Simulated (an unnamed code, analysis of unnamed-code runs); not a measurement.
# Charge-transition level of the Ni on the Ga site in GaP (PBE)

How near does this set-up come to the measured charge-transition level? Subject: Ni on the Ga site in GaP. Set-up: PBE, 32-site cell, PBE lattice, 420 eV, k: the single point 1/4 1/4 1/4 then 2x2x2 shifted 0.5 0.5 0.5, no spin. The model is a cell of 32 host atoms with 1 Ga taken out and 1 Ni put in. The level is the Fermi energy at which two charge states have equal formation energy, after a correction for the images of the charge.

What was measured. (0/-1) level above the valence-band top: 0.62 eV, by photoconductivity photoresponse (value called somewhat questionable) (quoted in “Electronic structure of transition-atom impurities in GaP”, 1985, V. A. Singh and Alex Zunger, quoting earlier work (1982)). (-1/-2) level above the valence-band top: 1.55 eV, by photocapacitance (quoted in “Electronic structure of transition-atom impurities in GaP”, 1985, V. A. Singh and Alex Zunger, quoting earlier work (1981)). The calculation is set beside it at the end.

Method: plane-wave PAW DFT, PBE; relaxation of all atoms of a defect supercell, in the unnamed code.

## 1. The structure

The cell holds 32 atoms: 15 Ga, 1 Ni and 16 P. Its edges and angles: a = 9.535 Å, b = 9.535 Å, c = 9.535 Å, α = 109.5°, β = 109.5°, γ = 109.5°. It derives from GaP (space group F-43m). Nearest the centre at fractional (0.250, 0.500, 0.250): Ni7 at 0.00 Å, P19 at 2.38 Å, P23 at 2.38 Å, P22 at 2.38 Å, P28 at 2.38 Å, Ga3 at 3.89 Å, Ga11 at 3.89 Å, Ga12 at 3.89 Å.

The host's primitive cell comes from a first run (plane-wave PAW DFT, PBE; relaxation of the host's cell and atoms): vectors of 3.893, 3.893 and 3.893 Å. That is 20.86 Å³ an atom, 3.0 % over the diffraction cell's volume. The supercell is built on it.

## 2. Relaxation, charge 0

Every later number rests on the structure around the defect, so the atoms are relaxed at the host's lattice first.

relax0/input.yaml reads:

```yaml
relax:
  f_tol: 0.02
  max_steps: 80
  random_displacement: { amplitude: 0.05, seed: 791 }
crystal:
  lattice:
    - [-5.50512848, 5.50512848, -5.50512848]
    - [5.50512848, 5.50512848, 5.50512848]
    - [5.50512848, -5.50512848, -5.50512848]
  atoms:
    - { symbol: Ga, position: [0.0, 0.0, 0.0] }
    - { symbol: Ga, position: [0.0, 0.25, 0.75] }
    - { symbol: Ga, position: [0.0, 0.5, 0.5] }
    - { symbol: Ga, position: [0.0, 0.75, 0.25] }
    - { symbol: Ga, position: [0.25, 0.0, 0.75] }
    - { symbol: Ga, position: [0.25, 0.25, 0.5] }
    - { symbol: Ni, position: [0.25, 0.5, 0.25] }
    - { symbol: Ga, position: [0.25, 0.75, 0.0] }
    - { symbol: Ga, position: [0.5, 0.0, 0.5] }
    - { symbol: Ga, position: [0.5, 0.25, 0.25] }
    - { symbol: Ga, position: [0.5, 0.5, 0.0] }
    - { symbol: Ga, position: [0.5, 0.75, 0.75] }
    - { symbol: Ga, position: [0.75, 0.0, 0.25] }
    - { symbol: Ga, position: [0.75, 0.25, 0.0] }
    - { symbol: Ga, position: [0.75, 0.5, 0.75] }
    - { symbol: Ga, position: [0.75, 0.75, 0.5] }
    - { symbol: P, position: [0.0, 0.0, 0.75] }
    - { symbol: P, position: [0.0, 0.25, 0.5] }
    - { symbol: P, position: [0.0, 0.5, 0.25] }
    - { symbol: P, position: [0.0, 0.75, 0.0] }
    - { symbol: P, position: [0.25, 0.0, 0.5] }
    - { symbol: P, position: [0.25, 0.25, 0.25] }
    - { symbol: P, position: [0.25, 0.5, 0.0] }
    - { symbol: P, position: [0.25, 0.75, 0.75] }
    - { symbol: P, position: [0.5, 0.0, 0.25] }
    - { symbol: P, position: [0.5, 0.25, 0.0] }
    - { symbol: P, position: [0.5, 0.5, 0.75] }
    - { symbol: P, position: [0.5, 0.75, 0.5] }
    - { symbol: P, position: [0.75, 0.0, 0.0] }
    - { symbol: P, position: [0.75, 0.25, 0.75] }
    - { symbol: P, position: [0.75, 0.5, 0.5] }
    - { symbol: P, position: [0.75, 0.75, 0.25] }
  host:
    repeats: [1, 1, 1]
    atoms:
      - { symbol: Ga, position: [0.0, 0.0, 0.0] }
      - { symbol: Ga, position: [0.0, 0.25, 0.75] }
      # ... 30 more atoms of the perfect host
basis:
  ecutwfc: 420
  xc_grid: 2
hamiltonian:
  xc: pbe
kpoints:
  mp_grid: { grid: [1, 1, 1], shift: [0.25, 0.25, 0.25] }
scf:
  occupations: { method: fermi_dirac, width: 0.01 }
  max_iter: 100
output:
  forces: true
  charged_corrections:
    epsilon: 10.62
    static_epsilon: 12.85
    defect_position: [0.25, 0.5, 0.25]
checkpoint:
  write: "../relax0.run"
  compress: false
  write_wavefunctions: true
  write_every: 100000
```

Run with:

```sh
> dft run input.yaml --threads 2 --pin off --max-ram 3768MiB --backend cpu --events-out ev --progress --plain --runs-dir out
```

Numbers of over 12 decimals in the logs are rounded to 6 here.

Output:

```text
[... repeated set-up lines and file paths are left out, and long positions are rounded to six places ...]
Engine: dft, aarch64-unknown-linux-gnu
Pseudopotentials: kind: paw
Pseudopotential: Ga, paw, valence charge 13, recommended cutoff 420 eV (normal), Ga.paw
Pseudopotential: Ni, paw, valence charge 18, recommended cutoff 420 eV (normal), Ni.paw
Pseudopotential: P, paw, valence charge 5, recommended cutoff 420 eV (normal), P.paw
Functional definition: PBE
  parameter kappa = 0.804
  parameter beta = 0.066725
  exchange = pbe_x(kappa = kappa, mu = beta*pi^2/3)
  correlation = pbe_c(beta = beta)
Crystal: 32 atoms, lattice volume = 667.363 Å³
Basis set: ecut = 420 eV, 13067 PW (Γ), exchange–correlation on 128×128×128 points (8 copies of the dense FFT grid, shifted against one another)
Bands: 179, of which v1, the nominal top of the filled ones, is band 147 counted from 1 (146 counted from 0)
Symmetry: 1 space group operations
k-points: 1
Non-local potential: Ga, projectors of the file, l = 0: 2, l = 1: 2, l = 2: 3, l = 3: 1
Non-local potential: Ni, projectors of the file, l = 0: 3, l = 1: 2, l = 2: 3, l = 3: 1
Non-local potential: P, projectors of the file, l = 0: 2, l = 1: 2, l = 2: 2
PAW form: soft (Blöchl's): semilocal exchange-correlation on the pseudo side does not see the compensation charge
PAW one-centre angular grid: Ga, 590 points (default); XC on 64 Gauss nodes
PAW one-centre angular grid: Ni, 590 points (default); XC on 64 Gauss nodes
PAW one-centre angular grid: P, 110 points (default); XC on 64 Gauss nodes
Initial density: superposition of atomic densities (neutral atoms: chi_scale 0, normalization atom), corrected by the library's trained network
Initial wavefunctions: pseudopotential atomic-orbital guess
Functional: x = pbe(κ = 0.804, μ = 0.219515), c = pbe(β = 0.066725)
SCF iter   1: F=—  HF=-74685.267046 eV  |F-HF|=—  |Δ(HF+E_count)|=         —  Δρ=1.49e-2  dr2=1.25e0  ethr=1.77e-3  ⟨swp⟩=8.0  Hψ=684  notcnv=0  defer=20
preconditioner: auto → LDOS  [insulator: Δε(μ)=0.042 eV  Ē_g=13.347 eV  σ=0.010 eV  W_gap=0.60  n_scr=140 (ndim 8)  ℏωp=24.3 eV  f_vac=0.015  D(μ)=77.74/eV (n_scr^D=1060)  ε∞_Penn≈4.3  β→1.0]
SCF iter   2: F=—  HF=-74685.653897 eV  |F-HF|=—  |Δ(HF+E_count)|=   3.87e-1  Δρ=3.19e-2  dr2=2.63e0  ethr=4.26e-4  ⟨swp⟩=2.0  Hψ=358  notcnv=0  defer=27  recentre
SCF iter   3: F=—  HF=-74685.233764 eV  |F-HF|=—  |Δ(HF+E_count)|=   4.20e-1  Δρ=1.75e-2  dr2=1.10e0  ethr=4.26e-4  ⟨swp⟩=2.0  Hψ=304  notcnv=0  defer=27
SCF iter   4: F=—  HF=-74685.202258 eV  |F-HF|=—  |Δ(HF+E_count)|=   3.15e-2  Δρ=1.17e-2  dr2=6.66e-1  ethr=3.75e-4  ⟨swp⟩=1.0  Hψ=206  notcnv=0  defer=27
SCF iter   5: F=—  HF=-74685.210125 eV  |F-HF|=—  |Δ(HF+E_count)|=   7.87e-3  Δρ=1.09e-2  dr2=5.97e-1  ethr=2.27e-4  ⟨swp⟩=1.0  Hψ=152  notcnv=0  defer=27
SCF iter   6: F=—  HF=-74685.200034 eV  |F-HF|=—  |Δ(HF+E_count)|=   1.01e-2  Δρ=1.07e-2  dr2=4.03e-1  ethr=2.04e-4  ⟨swp⟩=1.0  Hψ=152  notcnv=0  defer=27
SCF iter   7: F=—  HF=-74685.178030 eV  |F-HF|=—  |Δ(HF+E_count)|=   2.20e-2  Δρ=7.63e-3  dr2=1.78e-1  ethr=1.37e-4  ⟨swp⟩=2.0  Hψ=156  notcnv=0  defer=27
SCF iter   8: F=—  HF=-74685.178389 eV  |F-HF|=—  |Δ(HF+E_count)|=   3.60e-4  Δρ=5.40e-3  dr2=9.01e-2  ethr=6.07e-5  ⟨swp⟩=2.0  Hψ=159  notcnv=0  defer=27
SCF iter   9: F=—  HF=-74685.175132 eV  |F-HF|=—  |Δ(HF+E_count)|=   3.26e-3  Δρ=2.30e-3  dr2=2.11e-2  ethr=3.08e-5  ⟨swp⟩=1.0  Hψ=152  notcnv=0  defer=27
SCF iter  10: F=—  HF=-74685.174385 eV  |F-HF|=—  |Δ(HF+E_count)|=   7.47e-4  Δρ=1.18e-3  dr2=1.05e-2  ethr=7.19e-6  ⟨swp⟩=2.0  Hψ=248  notcnv=0  defer=27
SCF iter  11: F=—  HF=-74685.174120 eV  |F-HF|=—  |Δ(HF+E_count)|=   2.65e-4  Δρ=1.38e-3  dr2=1.10e-2  ethr=3.57e-6  ⟨swp⟩=2.0  Hψ=155  notcnv=0  defer=27
SCF iter  12: F=—  HF=-74685.173637 eV  |F-HF|=—  |Δ(HF+E_count)|=   4.83e-4  Δρ=1.63e-3  dr2=1.02e-2  ethr=3.57e-6  ⟨swp⟩=1.0  Hψ=152  notcnv=0  defer=27
SCF iter  13: F=—  HF=-74685.173643 eV  |F-HF|=—  |Δ(HF+E_count)|=   6.03e-6  Δρ=8.26e-4  dr2=4.87e-3  ethr=3.49e-6  ⟨swp⟩=1.0  Hψ=152  notcnv=0  defer=27
SCF iter  14: F=—  HF=-74685.173480 eV  |F-HF|=—  |Δ(HF+E_count)|=   1.63e-4  Δρ=7.25e-4  dr2=3.50e-3  ethr=1.66e-6  ⟨swp⟩=2.0  Hψ=153  notcnv=0  defer=27
SCF iter  15: F=—  HF=-74685.173257 eV  |F-HF|=—  |Δ(HF+E_count)|=   2.23e-4  Δρ=6.00e-4  dr2=3.09e-3  ethr=1.19e-6  ⟨swp⟩=1.0  Hψ=152  notcnv=0  defer=27
SCF iter  16: F=—  HF=-74685.173081 eV  |F-HF|=—  |Δ(HF+E_count)|=   1.76e-4  Δρ=4.86e-4  dr2=2.24e-3  ethr=1.06e-6  ⟨swp⟩=2.0  Hψ=154  notcnv=0  defer=27
SCF iter  17: F=—  HF=-74685.173083 eV  |F-HF|=—  |Δ(HF+E_count)|=   2.03e-6  Δρ=5.32e-4  dr2=2.10e-3  ethr=7.63e-7  ⟨swp⟩=1.0  Hψ=152  notcnv=0  defer=27
SCF iter  18: F=—  HF=-74685.173084 eV  |F-HF|=—  |Δ(HF+E_count)|=   1.63e-6  Δρ=5.04e-4  dr2=2.14e-3  ethr=7.17e-7  ⟨swp⟩=2.0  Hψ=153  notcnv=0  defer=27
SCF iter  19: F=—  HF=-74685.173066 eV  |F-HF|=—  |Δ(HF+E_count)|=   1.84e-5  Δρ=3.87e-4  dr2=1.27e-3  ethr=7.17e-7  ⟨swp⟩=1.0  Hψ=152  notcnv=0  defer=27
SCF iter  20: F=—  HF=-74685.173016 eV  |F-HF|=—  |Δ(HF+E_count)|=   4.96e-5  Δρ=3.26e-4  dr2=1.03e-3  ethr=4.33e-7  ⟨swp⟩=2.0  Hψ=153  notcnv=0  defer=27
SCF iter  21: F=—  HF=-74685.172918 eV  |F-HF|=—  |Δ(HF+E_count)|=   9.78e-5  Δρ=2.40e-4  dr2=4.90e-4  ethr=3.50e-7  ⟨swp⟩=1.0  Hψ=152  notcnv=0  defer=27
SCF iter  22: F=—  HF=-74685.172883 eV  |F-HF|=—  |Δ(HF+E_count)|=   3.54e-5  Δρ=1.59e-4  dr2=2.43e-4  ethr=1.67e-7  ⟨swp⟩=2.0  Hψ=153  notcnv=0  defer=27
SCF iter  23: F=—  HF=-74685.172885 eV  |F-HF|=—  |Δ(HF+E_count)|=   2.30e-6  Δρ=1.25e-4  dr2=2.25e-4  ethr=8.28e-8  ⟨swp⟩=1.0  Hψ=152  notcnv=0  defer=27
SCF iter  24: F=—  HF=-74685.172905 eV  |F-HF|=—  |Δ(HF+E_count)|=   1.93e-5  Δρ=1.11e-4  dr2=1.79e-4  ethr=7.69e-8  ⟨swp⟩=2.0  Hψ=153  notcnv=0  defer=27
SCF iter  25: F=—  HF=-74685.172920 eV  |F-HF|=—  |Δ(HF+E_count)|=   1.52e-5  Δρ=9.77e-5  dr2=1.76e-4  ethr=6.13e-8  ⟨swp⟩=2.0  Hψ=153  notcnv=0  defer=27
SCF iter  26: F=—  HF=-74685.172920 eV  |F-HF|=—  |Δ(HF+E_count)|=   1.10e-7  Δρ=1.22e-4  dr2=1.43e-4  ethr=5.99e-8  ⟨swp⟩=1.0  Hψ=152  notcnv=0  defer=27
SCF iter  27: F=—  HF=-74685.172905 eV  |F-HF|=—  |Δ(HF+E_count)|=   1.52e-5  Δρ=9.30e-5  dr2=8.75e-5  ethr=4.87e-8  ⟨swp⟩=2.0  Hψ=190  notcnv=0  defer=27
SCF iter  28: F=—  HF=-74685.172887 eV  |F-HF|=—  |Δ(HF+E_count)|=   1.72e-5  Δρ=6.32e-5  dr2=3.80e-5  ethr=2.99e-8  ⟨swp⟩=2.0  Hψ=154  notcnv=0  defer=27
SCF iter  29: F=—  HF=-74685.172883 eV  |F-HF|=—  |Δ(HF+E_count)|=   4.44e-6  Δρ=5.10e-5  dr2=2.30e-5  ethr=1.30e-8  ⟨swp⟩=2.0  Hψ=156  notcnv=0  defer=27
[...]
relax step   4: F+E_penalty+E_count = -74685.93555492 eV  Δ(F+E_penalty+E_count) = -1.073e-2 eV  max|allowed force component| = 1.060e-1 eV/Å  Δτ_max = 0.0261 Å  (31 SCF iters, dr2 threshold 5.19e-7 eV, accepted)
relax step   5: F+E_penalty+E_count = -74685.96898378 eV  Δ(F+E_penalty+E_count) = -3.343e-2 eV  max|allowed force component| = 1.181e-1 eV/Å  Δτ_max = 0.0781 Å  (21 SCF iters, dr2 threshold 7.02e-7 eV, accepted)
relax step   6: F+E_penalty+E_count = -74685.97265350 eV  Δ(F+E_penalty+E_count) = -3.670e-3 eV  max|allowed force component| = 6.020e-2 eV/Å  Δτ_max = 0.0266 Å  (15 SCF iters, dr2 threshold 1.39e-5 eV, accepted)
relax step   7: F+E_penalty+E_count = -74685.97546766 eV  Δ(F+E_penalty+E_count) = -2.814e-3 eV  max|allowed force component| = 1.971e-2 eV/Å  Δτ_max = 0.0162 Å  (17 SCF iters, dr2 threshold 9.42e-7 eV, accepted)
iter 1 solved again at ethr=1.79e-10 eV; its pass at ethr=3.10e-3 eV (dr2=5.25e-7 eV) is discarded
SCF iter   1: F=—  HF=-74685.975461 eV  |F-HF|=—  |Δ(HF+E_count)|=         —  Δρ=8.65e-6  dr2=5.27e-7  ethr=1.79e-10  ⟨swp⟩=1.0  Hψ=497  notcnv=0  defer=27
SCF iter   2: F=—  HF=-74685.975468 eV  |F-HF|=—  |Δ(HF+E_count)|=   7.39e-6  Δρ=8.65e-6  dr2=4.36e-7  ethr=1.79e-10  ⟨swp⟩=1.0  Hψ=152  notcnv=0  defer=27
SCF iter   3: F=—  HF=-74685.975468 eV  |F-HF|=—  |Δ(HF+E_count)|=   1.12e-8  Δρ=1.09e-5  dr2=5.45e-7  ethr=1.49e-10  ⟨swp⟩=2.0  Hψ=299  notcnv=0  defer=27
SCF iter   4: F=—  HF=-74685.975468 eV  |F-HF|=—  |Δ(HF+E_count)|=   3.47e-8  Δρ=6.78e-6  dr2=2.77e-7  ethr=1.49e-10  ⟨swp⟩=2.0  Hψ=154  notcnv=0  defer=27
SCF iter   5: F=—  HF=-74685.975468 eV  |F-HF|=—  |Δ(HF+E_count)|=   8.09e-9  Δρ=6.17e-6  dr2=2.38e-7  ethr=9.46e-11  ⟨swp⟩=2.0  Hψ=153  notcnv=0  defer=27
SCF iter   6: F=—  HF=-74685.975468 eV  |F-HF|=—  |Δ(HF+E_count)|=   3.77e-9  Δρ=4.95e-6  dr2=1.58e-7  ethr=8.11e-11  ⟨swp⟩=2.0  Hψ=153  notcnv=0  defer=27
SCF iter   7: F=—  HF=-74685.975468 eV  |F-HF|=—  |Δ(HF+E_count)|=   1.76e-9  Δρ=4.32e-6  dr2=1.24e-7  ethr=5.38e-11  ⟨swp⟩=1.0  Hψ=152  notcnv=0  defer=27
SCF iter   8: F=-74685.975468 eV  HF=-74685.975468 eV  |F-HF|=6.88e-8  |Δ(HF+E_count)|=  4.37e-10  Δρ=3.30e-6  dr2=8.26e-8  ethr=3.41e-11  ⟨swp⟩=4.0  Hψ=513  notcnv=0
SCF 8 converged in 8 iterations: F = -74685.975468 eV  dr2 = 8.26e-8
relax step   8: F+E_penalty+E_count = -74685.97546796 eV  Δ(F+E_penalty+E_count) = -2.945e-7 eV  max|allowed force component| = 1.971e-2 eV/Å  Δτ_max = 0.0000 Å  (8 SCF iters, accepted)
NSCF: frozen V_eff on 1 k-points
the band table was solved once a step of the walk had ended and its energy, with any forces and stress, was formed, with the checks that follow a solve (810 applications of the Hamiltonian). They found nothing against the state; [...]
SCF converged after 8 iterations
Free energy (F): -74685.975468 eV
Harris-Foulkes:  -74685.975468 eV  (|F-HF|=6.88e-8)
Internal energy: -74685.961265 eV  (E = F + TS)
E sigma→0 (E₀):  -74685.968366 eV
Entropy (-TS):   -0.014203 eV (-0.444 meV/atom)
Fermi energy:    6.963423 eV
--- Per-component energies (eV) ---
  E_band       = -1436.160412
  E_kinetic    = 3130.987949
  E_local      = -38788.684120  (includes V_loc(G=0)·N_el)
  E_nonlocal   = 7551.718259
  E_hartree    = 17719.637011
  E_xc         = -2097.116755
  E_vxc        = -1941.156040  (∫ρ·V_xc dr)
  E_paw        = -40580.064385  (= ΣΔE_a)
  E_vpaw       = -6828.323696  (= ΣTr[D̂ρ^β])
  E_aug_tail   = -0.000907  (compensation charges beyond the density's cutoff)
  E_ewald      = -21622.438319
  E_smearing   = -0.014203  (= −TS)
  E_closure    = -0.000000  (closes the sum)
  Σ components = -74685.975468   (vs F -74685.975468, Δ=0.00e0)
--- Forces (eV/Å), atoms counted from 1 ---
  atom   1  Ga    -0.00382839    -0.00374607    -0.01178409
  atom   2  Ga    -0.00553977     0.00782856    -0.00604692
  atom   3  Ga     0.00528159     0.00022530     0.01452490
  atom   4  Ga     0.01143140    -0.00931825    -0.00583440
  atom   5  Ga     0.00104685     0.00169390     0.00219747
  atom   6  Ga     0.00520488     0.00631058     0.00871364
  atom   7  Ni    -0.00532664    -0.00336582     0.00213779
  atom   8  Ga     0.00917967    -0.00157398    -0.00475213
  atom   9  Ga     0.00337097     0.00140290    -0.01747441
  atom  10  Ga    -0.00282791    -0.00310001     0.00990687
  atom  11  Ga     0.00094421     0.00017596     0.01861231
  atom  12  Ga     0.00515703     0.00543994     0.00746844
  atom  13  Ga    -0.00259222    -0.00396281     0.00031734
  atom  14  Ga    -0.00142736     0.00451891    -0.01028145
  atom  15  Ga     0.00057982    -0.00376133    -0.00204452
  atom  16  Ga    -0.00741621    -0.00164858     0.00836633
  atom  17  P     -0.00606039    -0.00531556    -0.00176447
  atom  18  P     -0.00599055     0.00263741     0.00251475
  atom  19  P     -0.01970950    -0.00239222     0.00276216
  atom  20  P     -0.01071323    -0.00271898     0.00763883
  atom  21  P      0.00197168    -0.00000298    -0.00318543
  atom  22  P      0.01516672    -0.00011975    -0.00462996
  atom  23  P      0.01345855    -0.00059478    -0.00305495
  atom  24  P      0.00327421    -0.00228185     0.00109076
  atom  25  P     -0.00963775    -0.00398959    -0.00251123
  atom  26  P     -0.00922825    -0.00051348    -0.00346083
  atom  27  P     -0.00974015     0.00568697    -0.00938273
  atom  28  P     -0.01049371     0.00464464    -0.00173000
  atom  29  P      0.00978771     0.00644093    -0.00547981
  atom  30  P      0.00868675     0.00822587     0.00900738
  atom  31  P      0.00735232    -0.00500616    -0.00629881
  atom  32  P      0.00864810    -0.00181509     0.00446015
  max |Σ_I F_I| component: 1.04e-5 eV/Å
--- Band table (eV) ---
  k-point 0: bands = ["-96.3941", "-57.1291", "-56.7791", "-56.4595", [... 171 left out ...] "11.5821", "11.5937", "11.6186", "11.6377"]
--- Relaxed structure (8 steps of the walk, 8 accepted, 0 SCFs on fresh bases) ---
  F+E_penalty+E_count = -74685.97546796 eV   max|allowed force component| = 1.971e-2 eV/Å
  atoms:
    - { symbol: Ga, position: [-4.599749527216409e-5, 0.004893, 0.005633] }
    - { symbol: Ga, position: [0.005241, 0.258640, 0.764155] }
    - { symbol: Ga, position: [-0.000707, 0.494899, 0.494702] }
    - { symbol: Ga, position: [0.005248, 0.741312, 0.247228] }
    - { symbol: Ga, position: [0.249667, -2.349570313775473e-5, 0.750173] }
    - { symbol: Ga, position: [0.247051, 0.244622, 0.500409] }
    - { symbol: Ni, position: [0.249644, 0.498923, 0.249034] }
    - { symbol: Ga, position: [0.252232, 0.752740, -0.002669] }
    - { symbol: Ga, position: [0.499888, -0.005174, 0.495363] }
    - { symbol: Ga, position: [0.493981, 0.258252, 0.253182] }
    - { symbol: Ga, position: [0.499508, 0.505215, 0.004780] }
    - { symbol: Ga, position: [0.494090, 0.741566, 0.735944] }
    - { symbol: Ga, position: [0.749717, 7.946046988274724e-5, 0.250219] }
    - { symbol: Ga, position: [0.744749, 0.247460, 0.000168] }
    - { symbol: Ga, position: [0.749647, 0.500023, 0.750129] }
    - { symbol: Ga, position: [0.754476, 0.754921, 0.502584] }
    - { symbol: P, position: [0.003472, 0.005288, 0.756346] }
    - { symbol: P, position: [0.000228, 0.249502, 0.506013] }
    - { symbol: P, position: [0.007744, 0.486190, 0.243207] }
    - { symbol: P, position: [0.001838, 0.751277, 8.801709848960115e-6] }
    - { symbol: P, position: [0.250526, -0.005279, 0.498906] }
    - { symbol: P, position: [0.242750, 0.264602, 0.257973] }
    - { symbol: P, position: [0.256535, 0.514671, 0.021557] }
    - { symbol: P, position: [0.248731, 0.747835, 0.743946] }
    - { symbol: P, position: [0.499083, 0.005228, 0.249079] }
    - { symbol: P, position: [0.495839, 0.252417, 0.001637] }
    - { symbol: P, position: [0.497448, 0.497678, 0.749239] }
    - { symbol: P, position: [0.491482, 0.734834, 0.478188] }
    - { symbol: P, position: [0.743253, -0.005301, -0.005670] }
    - { symbol: P, position: [0.748080, 0.248644, 0.750985] }
    - { symbol: P, position: [0.751134, 0.502337, 0.500349] }
    - { symbol: P, position: [0.756068, 0.750587, 0.251332] }
```

It took 3 min on 2 threads of Arm Neoverse V1, shared host; peak memory 1 GiB.

The run converged, but on settings that a careful run would not use, so its numbers are not the defect's.

[end of part 1 of 3]

[Logs are printed without paths, hosts, clocks, repeated set-up lines and the standing remarks that a program may print on its own settings, such as how far it seeks lower states.]

[Hosts, paths, dates, database ids (printed as entryN), source tags and the programs' standing remarks are cut or masked in the printed files.]

[For some hosts the program warned that the k-mesh of the response run may be too coarse for force constants and the static dielectric constant; such warnings are not shown here.]
